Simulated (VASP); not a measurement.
# BBrCl₂: dipole of a molecule

BBrCl₂, molecule in box, 4 atoms in the cell. LDA; PAW potentials Cl, B, Br (LDA set).

Vacuum between images (Å): 15; Starting geometry: molecule relaxed first with the same functional.

## Input

INCAR:
```
SYSTEM = BBrCl2
ALGO = Normal ; DIPOL = 0.5 0.5 0.5
EDIFF = 1E-7 ; ENCUT = 575
GGA = CA ; IDIPOL = 4
ISMEAR = 0 ; ISYM = 0
LASPH = .TRUE. ; LCHARG = .FALSE.
LDIPOL = .TRUE. ; LREAL = .FALSE.
LVHAR = .TRUE. ; LWAVE = .FALSE.
NELM = 120 ; PREC = Accurate
SIGMA = 0.01
```

KPOINTS:
```
Automatic mesh
0
Gamma
  1 1 1
  0 0 0
```

POSCAR:
```
BBrCl2
1.0
   17.6800000000      0.0000000000      0.0000000000
    0.0000000000     17.6800000000      0.0000000000
    0.0000000000      0.0000000000     17.6800000000
Cl B Br
2 1 1
Direct
    0.5447034651      0.5567877570      0.5758563272
    0.5369556282      0.4249344727      0.4703601005
    0.5141033892      0.5171659407      0.4921920511
    0.4552965349      0.5750655273      0.4241436728
```

Commands:
```
cat potpaw_LDA.64/Cl/POTCAR potpaw_LDA.64/B/POTCAR potpaw_LDA.64/Br/POTCAR > POTCAR
mpirun -np 4 vasp_gam > vasp.out
```

## Result

- Dipole moment (D): 0.01
- HOMO under the vacuum level (eV): 7.45
- HOMO-LUMO gap (eV): 4.47

VASP 6.6.1 took 108 s on 4 cores (Intel Xeon Platinum 8488C (Sapphire Rapids)), a shared host.
